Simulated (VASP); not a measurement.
The system is Ga2AsP.

```
P As Ga
1.0
     1.96493    1.13445    6.41996
    -1.96493    1.13445    6.41996
     0.00000   -2.26890    6.41996
P As Ga
1 1 2
Direct
  0.99995 0.99995 0.99995
  0.50012 0.50012 0.50012
  0.62739 0.62739 0.62739
  0.12254 0.12254 0.12254
```

The cell was built by a generator and needn't be a form met in nature.

Base run:

- Program: VASP 6.6.1
- Functional: PBE
- Potentials or basis: VASP PAW PBE potentials, release 64 (P, As, Ga_d)
- Cutoff: 520 eV
- k mesh: 8 × 8 × 8
- Occupations: gaussian, width 0.01 eV
- Spin: no spin polarisation

Its results: band gap on the k mesh 0.99 eV, direct; pressure 2.9 GPa; largest force 0.065 eV/Å.

Problem. The run is repeated on the same cell with these changes: functional from PBE to LDA; potentials or basis from VASP PAW PBE potentials, release 64 (P, As, Ga_d) to VASP PAW LDA potentials, release 64 (P, As, Ga_d). What comes out?

Solution. Band gap on the k mesh 0.83 eV, direct; pressure -2.4 GPa; largest force 0.019 eV/Å.

A k mesh can miss the band edges.

Wall-clock times with 4 atoms in the input: LDA single point, 5.1 min on one MPI rank of Intel Xeon 6975P-C (Granite Rapids); PBE single point, 5.7 min on one MPI rank of Intel Xeon Platinum 8488C (Sapphire Rapids). This isn't a like-for-like benchmark. The hosts were shared, so the times are rough.
